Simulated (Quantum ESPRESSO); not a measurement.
# KF (Carobbiite): zone-centre phonons

Aim: the zone-centre modes of KF (Carobbiite).

Calculated with Quantum ESPRESSO 7.5; DFT LDA, scalar-relativistic, plane waves, PseudoDojo norm-conserving pseudopotentials.

**1. The structure**

The structure is cubic, space group Fm-3m (No. 225). Conventional cell: a = 5.344 Å, b = 5.344 Å, c = 5.344 Å, α = 90.00°, β = 90.00°, γ = 90.00°. Nearest to K lie 6 F at 2.67 Å. Nearest to F lie 6 K at 2.67 Å. Farther neighbours and most contacts between anions are not listed.

**2. A probe with smearing**

A cheap run with smearing and empty bands tells whether the crystal has a gap, which decides between fixed occupations and smearing later on.

probe.in

```
&CONTROL
  calculation = 'scf'
  prefix      = 'x'
  outdir      = './tmp'
  pseudo_dir  = './pseudo'
  tprnfor     = .true.
  tstress     = .true.
  verbosity   = 'high'
/
&SYSTEM
  ibrav       = 0
  nat         = 2
  ntyp        = 2
  ecutwfc     = 92.0
  occupations = 'smearing'
  smearing    = 'gaussian'
  degauss     = 0.01
/
&ELECTRONS
  conv_thr         = 1.0d-07
  mixing_beta      = 0.7
  electron_maxstep = 100
/
ATOMIC_SPECIES
 K      39.0983  K.upf
 F      18.9984  F.upf
CELL_PARAMETERS angstrom
    -2.671850000    0.000000000    2.671850000
     0.000000000    2.671850000    2.671850000
    -2.671850000    2.671850000    0.000000000
ATOMIC_POSITIONS crystal
 K      0.000000000   0.000000000   0.000000000
 F      0.500000000   0.500000000   0.500000000
K_POINTS automatic
 6 6 6 0 0 0
```

Command:

```console
OMP_NUM_THREADS=1 mpirun -n 4 pw.x -nk 4 -in probe.in > probe.out
```

The program printed:

```text
[banners, grids, parts of the stress and lines that vanish by symmetry left out]
Program PWSCF v.7.5
     Message from routine setup:
     using ibrav=0 with symmetry is DISCOURAGED, use correct ibrav instead
[...]
kinetic-energy cutoff     =      92.0000  Ry
     charge density cutoff     =     368.0000  Ry
     scf convergence threshold =      1.0E-07
[...]
Exchange-correlation= SLA  PW   NOGX NOGC
                           (   1   4   0   0   0   0   0)
[...]
48 Sym. Ops., with inversion, found
[...]
(     0          1          0      )
                  (     0          0          1      )
[...]
(  0.0000000  1.0000000  0.0000000 )
                  ( -0.0000000 -0.0000000  1.0000000 )
[...]
(     1          0         -1      )
                  (     0          0         -1      )
[...]
( -0.0000000 -1.0000000 -0.0000000 )
[...]
(     0          1         -1      )
                  (     0          1          0      )
[...]
( -1.0000000  0.0000000  0.0000000 )
                  (  0.0000000  1.0000000 -0.0000000 )
[...]
number of k points=    16  Gaussian smearing, width (Ry)=  0.0100
[...]
End of self-consistent calculation
[...]
the Fermi energy is     5.4869 ev
!    total energy              =    -109.22949905 Ry
[...]
convergence has been achieved in   7 iterations
[...]
atom    1 type  1   force =     0.00000000    0.00000000    0.00000000
     atom    2 type  2   force =     0.00000000    0.00000000    0.00000000
[...]
Total force =     0.000000     Total SCF correction =     0.000000
[...]
total   stress  (Ry/bohr**3)                   (kbar)     P=      -35.84
[...]
XML data file, charge density, pseudopotentials, collected wavefunctions

   JOB DONE.
```

It took 3.1 s on 4 MPI ranks of Intel Xeon Platinum 8559C (Emerald Rapids), shared host.

Numbers from this step:

| Item | Value |
| --- | --- |
| volume per atom | 19.07 Å³ |
| pressure | -3.584 GPa |
| gap on the k-mesh | 5.821 eV |

A gap of 5.8 eV opens on this mesh, so the crystal is taken as an insulator; the start stands at -3.6 GPa.

**3. Relaxation**

The relaxation runs at a cutoff a fifth above that of the response, since stress converges more slowly with the basis than frequencies do. Forces and stress are brought to rest with tight thresholds.

relax.in

```
&CONTROL
  calculation   = 'vc-relax'
  prefix        = 'x'
  outdir        = './tmp'
  pseudo_dir    = './pseudo'
  tprnfor       = .true.
  tstress       = .true.
  forc_conv_thr = 2.0d-05
  etot_conv_thr = 1.0d-07
  nstep         = 40
/
&SYSTEM
  ibrav       = 0
  nat         = 2
  ntyp        = 2
  ecutwfc     = 110
  occupations = 'fixed'
  nbnd        = 10
/
&ELECTRONS
  conv_thr         = 1.0d-11
  mixing_beta      = 0.7
  electron_maxstep = 100
/
&IONS
/
&CELL
  press_conv_thr = 0.2
/
ATOMIC_SPECIES
 K      39.0983  K.upf
 F      18.9984  F.upf
CELL_PARAMETERS angstrom
    -2.671850000    0.000000000    2.671850000
     0.000000000    2.671850000    2.671850000
    -2.671850000    2.671850000    0.000000000
ATOMIC_POSITIONS crystal
 K      0.000000000   0.000000000   0.000000000
 F      0.500000000   0.500000000   0.500000000
K_POINTS automatic
 8 8 8 0 0 0
```

Command:

```console
OMP_NUM_THREADS=1 mpirun -n 4 pw.x -nk 4 -in relax.in > relax.out
```

The program printed:

```text
[banners, grids, parts of the stress and lines that vanish by symmetry left out]
[banner, memory and clock lines left out]
Program PWSCF v.7.5

[...]
kinetic-energy cutoff     =     110.0000  Ry
     charge density cutoff     =     440.0000  Ry
     scf convergence threshold =      1.0E-11
[...]
energy convergence thresh.=      1.0E-07
     force convergence thresh. =      2.0E-05
     press convergence thresh. =      2.0E-01
     Exchange-correlation= SLA  PW   NOGX NOGC
                           (   1   4   0   0   0   0   0)
[...]
48 Sym. Ops., with inversion, found
[...]
number of k points=    29
[...]
End of self-consistent calculation
[...]
highest occupied, lowest unoccupied level (ev):     1.0873    6.9077
!    total energy              =    -109.22952176 Ry
[...]
convergence has been achieved in  11 iterations
[...]
atom    1 type  1   force =     0.00000000    0.00000000    0.00000000
     atom    2 type  2   force =     0.00000000    0.00000000   -0.00000000
     Total force =     0.000000     Total SCF correction =     0.000000
[...]
total   stress  (Ry/bohr**3)                   (kbar)     P=      -35.68
[...]
number of bfgs steps    =   0
[...]
CELL_PARAMETERS (angstrom)
[...]
ATOMIC_POSITIONS (crystal)
K                0.0000000000        0.0000000000        0.0000000000
F                0.5000000000        0.5000000000        0.5000000000
[...]
New effective cutoffs (rho, wfc):  443.62  111.34
[...]
End of self-consistent calculation
[...]
highest occupied, lowest unoccupied level (ev):     1.2160    7.1300
!    total energy              =    -109.23057687 Ry
[...]
convergence has been achieved in   7 iterations
[...]
atom    1 type  1   force =     0.00000000    0.00000000    0.00000000
     atom    2 type  2   force =     0.00000000   -0.00000000    0.00000000
     Total force =     0.000000     Total SCF correction =     0.000000
[...]
total   stress  (Ry/bohr**3)                   (kbar)     P=      -30.91
[...]
number of bfgs steps    =   1
[...]
WARNING: bfgs curvature condition failed, Theta= 0.935
[...]
CELL_PARAMETERS (angstrom)
[...]
ATOMIC_POSITIONS (crystal)
K                0.0000000000        0.0000000000        0.0000000000
F                0.5000000000        0.5000000000        0.5000000000
[...]
New effective cutoffs (rho, wfc):  451.85  113.41
[...]
End of self-consistent calculation
[...]
highest occupied, lowest unoccupied level (ev):     1.4169    7.4765
!    total energy              =    -109.23183609 Ry
[...]
convergence has been achieved in   9 iterations
[...]
atom    1 type  1   force =     0.00000000   -0.00000000    0.00000000
     atom    2 type  2   force =     0.00000000    0.00000000   -0.00000000
     Total force =     0.000000     Total SCF correction =     0.000000
[...]
total   stress  (Ry/bohr**3)                   (kbar)     P=      -22.72
[...]
number of bfgs steps    =   2
[...]
CELL_PARAMETERS (angstrom)
[...]
ATOMIC_POSITIONS (crystal)
[...]
New effective cutoffs (rho, wfc):  464.63  116.62
[...]
End of self-consistent calculation
[...]
total   stress  (Ry/bohr**3)                   (kbar)     P=       -7.69
[...]
number of bfgs steps    =   3
[...]
CELL_PARAMETERS (angstrom)
[...]
ATOMIC_POSITIONS (crystal)
[...]
New effective cutoffs (rho, wfc):  471.10  118.24
[...]
End of self-consistent calculation
[...]
highest occupied, lowest unoccupied level (ev):     1.9025    8.3126
!    total energy              =    -109.23301241 Ry
[...]
convergence has been achieved in   9 iterations
[...]
atom    1 type  1   force =    -0.00000000   -0.00000000    0.00000000
     atom    2 type  2   force =    -0.00000000   -0.00000000    0.00000000
     Total force =     0.000000     Total SCF correction =     0.000000
[...]
total   stress  (Ry/bohr**3)                   (kbar)     P=        1.06
[...]
number of bfgs steps    =   4
[...]
CELL_PARAMETERS (angstrom)
[...]
ATOMIC_POSITIONS (crystal)
[...]
New effective cutoffs (rho, wfc):  470.32  118.05
[...]
End of self-consistent calculation
[...]
highest occupied, lowest unoccupied level (ev):     1.8823    8.2779
!    total energy              =    -109.23301441 Ry
[...]
convergence has been achieved in   8 iterations
[...]
atom    1 type  1   force =    -0.00000000    0.00000000   -0.00000000
     atom    2 type  2   force =     0.00000000    0.00000000   -0.00000000
     Total force =     0.000000     Total SCF correction =     0.000000
[...]
total   stress  (Ry/bohr**3)                   (kbar)     P=       -0.04
[...]
number of bfgs steps    =   5
[...]
small trust_radius: resetting bfgs history
[...]
CELL_PARAMETERS (angstrom)
[...]
ATOMIC_POSITIONS (crystal)
[...]
New effective cutoffs (rho, wfc):  470.33  118.05
[...]
End of self-consistent calculation
[...]
highest occupied, lowest unoccupied level (ev):     1.8825    8.2782
!    total energy              =    -109.23301441 Ry
[...]
convergence has been achieved in   3 iterations
[...]
atom    1 type  1   force =     0.00000000    0.00000000    0.00000000
     atom    2 type  2   force =     0.00000000   -0.00000000    0.00000000
     Total force =     0.000000     Total SCF correction =     0.000000
[...]
total   stress  (Ry/bohr**3)                   (kbar)     P=       -0.03
[...]
bfgs converged in   7 scf cycles and   6 bfgs steps
[...]
End of BFGS Geometry Optimization
     Final enthalpy           =    -109.2330144083 Ry
     File ./tmp/x.bfgs deleted, as requested
[...]
CELL_PARAMETERS (angstrom)
[...]
ATOMIC_POSITIONS (crystal)
K                0.0000000000       -0.0000000000        0.0000000000
F                0.5000000000        0.5000000000        0.5000000000
[...]
Final scf calculation at the relaxed structure.
[...]
kinetic-energy cutoff     =     110.0000  Ry
     charge density cutoff     =     440.0000  Ry
     scf convergence threshold =      1.0E-13
[...]
press convergence thresh. =      2.0E-01
     Exchange-correlation= SLA  PW   NOGX NOGC
                           (   1   4   0   0   0   0   0)
[...]
48 Sym. Ops., with inversion, found
[...]
number of k points=    29
[...]
c_bands:  1 eigenvalues not converged
     c_bands:  1 eigenvalues not converged
[...]
End of self-consistent calculation
[...]
highest occupied, lowest unoccupied level (ev):     1.8825    8.2782
!    total energy              =    -109.23301161 Ry
[...]
convergence has been achieved in  12 iterations
[...]
atom    1 type  1   force =    -0.00000000   -0.00000000   -0.00000000
     atom    2 type  2   force =     0.00000000    0.00000000    0.00000000
     Total force =     0.000000     Total SCF correction =     0.000000
[...]
total   stress  (Ry/bohr**3)                   (kbar)     P=       -0.01
[...]
XML data file, charge density, pseudopotentials, collected wavefunctions
```

Wall time 36 s (4 MPI ranks).

The steps of the relaxation:

```csv
step,energy less that of the first step (eV),largest force (eV/Å),pressure (GPa),volume (Å³)
1,0.0000,0.0000,-3.57,38.15
2,-0.0144,0.0000,-3.09,37.46
3,-0.0315,0.0000,-2.27,36.44
4,-0.0460,0.0000,-0.77,34.95
5,-0.0475,0.0000,0.11,34.23
6,-0.0475,0.0000,0.00,34.31
7,-0.0475,0.0000,0.00,34.31
8,-0.0475,0.0000,0.00,34.31
```

```csv
"conventional cell, symmetrised",before,after,change
a (Å),5.344,5.158,-3.5 %
b (Å),5.344,5.158,-3.5 %
c (Å),5.344,5.158,-3.5 %
volume (Å³/atom),19.07,17.16,-10.1 %
```

Final coordinates:

```cif
data_structure
_symmetry_space_group_name_H-M 'P 1'
_symmetry_Int_Tables_number 1
_cell_length_a 3.6474
_cell_length_b 3.6474
_cell_length_c 3.6474
_cell_angle_alpha 60.000
_cell_angle_beta 60.000
_cell_angle_gamma 60.000
_cell_volume 34.31
loop_
_atom_site_label
_atom_site_type_symbol
_atom_site_fract_x
_atom_site_fract_y
_atom_site_fract_z
_atom_site_occupancy
K1 K 0.00000 0.00000 0.00000 1
F2 F 0.50000 0.50000 0.50000 1
```

The last row of the table of steps is pw.x's closing run on a basis chosen anew for the final cell, so its energy can jump.

This step gave:

```
volume per atom   : 17.16 Å³
pressure          : -0.001 GPa
gap on the k-mesh : 6.396 eV
```

The volume changes by -10.1 % from the cell with which this run began.

**4. Ground state**

The response is built on this ground state, so it is converged far tighter than an energy would need. With a gap, occupations are fixed, which also allows the response to an electric field.

scf.in

```
&CONTROL
  calculation = 'scf'
  prefix      = 'x'
  outdir      = './tmp'
  pseudo_dir  = './pseudo'
  tprnfor     = .true.
  tstress     = .true.
/
&SYSTEM
  ibrav       = 0
  nat         = 2
  ntyp        = 2
  ecutwfc     = 92.0
  occupations = 'fixed'
  nbnd        = 10
/
&ELECTRONS
  conv_thr         = 1.0d-12
  mixing_beta      = 0.7
  electron_maxstep = 100
/
ATOMIC_SPECIES
 K      39.0983  K.upf
 F      18.9984  F.upf
CELL_PARAMETERS angstrom
    -2.579131827    0.000000000    2.579131827
     0.000000000    2.579131827    2.579131827
    -2.579131827    2.579131827    0.000000000
ATOMIC_POSITIONS crystal
 K      0.000000000   0.000000000   0.000000000
 F      0.500000000   0.500000000   0.500000000
K_POINTS automatic
 8 8 8 0 0 0
```

Command:

```console
OMP_NUM_THREADS=1 mpirun -n 4 pw.x -nk 4 -in scf.in > scf.out
```

The program printed:

```text
[banners, grids, parts of the stress and lines that vanish by symmetry left out]
[banner, memory and clock lines left out]
Program PWSCF v.7.5

[...]
kinetic-energy cutoff     =      92.0000  Ry
     charge density cutoff     =     368.0000  Ry
     scf convergence threshold =      1.0E-12
[...]
Exchange-correlation= SLA  PW   NOGX NOGC
                           (   1   4   0   0   0   0   0)
[...]
48 Sym. Ops., with inversion, found
[...]
number of k points=    29
[...]
End of self-consistent calculation
[...]
highest occupied, lowest unoccupied level (ev):     1.8825    8.2782
!    total energy              =    -109.23298898 Ry
[...]
convergence has been achieved in  11 iterations
[...]
atom    1 type  1   force =     0.00000000    0.00000000   -0.00000000
     atom    2 type  2   force =     0.00000000    0.00000000   -0.00000000
     Total force =     0.000000     Total SCF correction =     0.000000
[...]
total   stress  (Ry/bohr**3)                   (kbar)     P=       -0.07
[...]
XML data file, charge density, pseudopotentials, collected wavefunctions
```

Run time: 5.3 s. Hardware: 4 MPI ranks.

Read from the output:

- pressure: -0.007000 GPa

The cell stands at -0.0070 GPa, close enough for phonons.

(Part 1 of 4 ends here.)

[Host names and launcher messages were left out of these logs when they were recorded.]

[Logs are printed without paths, hosts, clocks, repeated set-up lines and the standing remarks that a program may print on its own settings, such as how far it seeks lower states.]

[Hosts, paths, dates, database ids (printed as entryN), source tags and the programs' standing remarks are cut or masked in the printed files.]
